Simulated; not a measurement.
Charge transition levels of an O vacancy in rocksalt MgO

Supercell of 63 atoms (a = 8.429 Å, b = 8.429 Å, c = 8.429 Å, α = 90.00°, β = 90.00°, γ = 90.00°), the single k point (¼, ¼, ¼) without its symmetry partners, the program with PAW and plane waves, without spin–orbit coupling. Each charge state was relaxed with PBEsol; other functionals are single points on PBEsol atoms; where several starts ran, each row takes the lowest. The valence top and gap of the host come from its small cell on a dense mesh, with the band extrema sought between the mesh points, lined up by the mean potential. Energies hold the monopole and alignment terms (assumed dielectric constant 9.8) and put the Fermi level at the host's valence top.

PBEsol (host gap 4.62 eV):

```csv
charge,energy less that of q = +2 (eV),moment (μB),nearest atoms to the placed atom or the middle of the vacant sites (Å)
+2,0.000,0 (no spin),"Mg 2.27, Mg 2.27, Mg 2.27, Mg 2.27, Mg 2.27, Mg 2.27"
+1,1.525,1.0,"Mg 2.20, Mg 2.20, Mg 2.20, Mg 2.20, Mg 2.20, Mg 2.21"
0,4.151,0 (no spin),"Mg 2.12, Mg 2.12, Mg 2.12, Mg 2.12, Mg 2.12, Mg 2.12"
−1*,9.928,1.0,"Mg 2.11, Mg 2.11, Mg 2.11, Mg 2.11, Mg 2.11, Mg 2.11"
```

Question: Where do the PBEsol transition levels lie? A level (q/q′) is [E(q′) − E(q)]/(q − q′).

Answer: Among the charges computed, from the valence top: (+2/+1) at 1.52 eV; (+1/0) at 2.63 eV; (0/−1) at 5.78 eV (with a starred state), above the gap.

Question: With a host gap of 6.46 eV, estimate where HSE06 puts the levels of the charges +2, +1, 0.

Answer: Among the charges computed, from the valence top: (+2/+1) at 2.48 eV; (+1/0) at 3.79 eV.

HSE06 (host gap 6.46 eV):

```csv
charge,energy less that of q = +2 (eV),moment (μB),nearest atoms to the placed atom or the middle of the vacant sites (Å)
+2,0.000,0 (no spin),"Mg 2.27, Mg 2.27, Mg 2.27, Mg 2.27, Mg 2.27, Mg 2.27"
+1,2.477,1.0,"Mg 2.20, Mg 2.20, Mg 2.20, Mg 2.20, Mg 2.20, Mg 2.21"
0,6.272,0 (no spin),"Mg 2.12, Mg 2.12, Mg 2.12, Mg 2.12, Mg 2.12, Mg 2.12"
```

Question: By HSE06 the formation energies against the elements at the valence top are 0.70 eV (q = +2), 3.18 eV (q = +1), 6.97 eV (q = 0). Which of these states is stable with the Fermi level 4.84 eV above the valence top?

Answer: E(q) + q·E_F gives 10.38 eV (q = +2), 8.02 eV (q = +1), 6.97 eV (q = 0), so q = 0 (charges beyond the list could lie lower).

* the charge sits partly or wholly in a band of the host, so this cell can't place a level with this state, and a match or miss with it says little.

A level within a few tenths of an eV of an edge may be shallow, or near the edge only because that functional's gap is too small. A cell of this size at one k point can't place a shallow carrier.

Semilocal functionals tend to spread a hole or an electron that a hybrid traps, and a hybrid on PBEsol atoms lacks the distortion that traps it.

The alignment term reaches 0.44 eV here, and the levels are uncertain by a good part of that.

By PBEsol the host's top filled band at this k point lies 0.10 eV below the valence top and its lowest empty band 0.92 eV above the conduction edge. A charge in those bands shifts the levels by as much, and the point-charge term doesn't apply to it.

A level outside the gap means that one of its two charge states isn't stable for a Fermi level in the gap, in this cell.

Wall times, where recorded: PBEsol single point (4 runs, 2 to 64 atoms), 0.5 to 16 s each on 7 to 8 threads, plus one NVIDIA GB300 GPU for 2 of the runs; PBEsol relaxation (4 runs, 63 atoms), 3.5 to 18 s each on one NVIDIA GB200 or GB300 or H100 GPU, with 2 to 8 threads; HSE06 single point (7 runs, 2 to 64 atoms), 3.9 s to 3.8 min each on 2 to 8 threads, plus one NVIDIA GB300 or H100 GPU for 5 of the runs. They ran on 2 to 8 threads of AMD EPYC 7R13 or Arm Neoverse V2 (where recorded), plus one NVIDIA GB200 or GB300 or H100 GPU for 11 of the runs. This isn't a like-for-like benchmark. Some machines were shared with other jobs. The program was a development build.
